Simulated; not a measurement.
**A sheet of NiO$_{2}$ under strain**

A free-standing layer, 3 atoms in a cell of 2.811 × 2.811 Å at 120° (1T type), 1.89 Å between its outer nuclei, built from a prototype, its stability not tested in these runs. The program: PBE+D3(BJ), PAW, 420 eV, 12×12×1 mesh. It is strained by x per cent equally along both axes, atoms relaxed; y is the tensile stress along x per length. The small cell can't ripple, as a free sheet would under compression.

| x (%) | y (N/m) |
| --- | --- |
| -4.0 | -8.24 |
| -2.0 | -3.84 |
| 0.0 | 0.00 |
| 2.0 | 3.30 |
| 4.0 | ? |
| 7.0 | 9.48 |

Question: Fit y = c1 x + c2 x² to the other rows, give the stiffness, and predict the missing row.

Answer: Least squares on the rows shown. y = 1.800 x − 0.06388 x². The stiffness C11 + C12 is 100 c1 = 180 N/m, and the parabola would peak at x = 14 %, far outside the rows, so that is no strength. At x = 4.0 the fit asked for gives 6.18 N/m. The run gave 6.10 N/m, so the fit is 0.08 N/m too high, a small miss on the scale of the series.

Cost: 6 runs of about 2.7 core-minutes in all, on Intel Xeon Platinum 8488C (Sapphire Rapids) (shared hosts).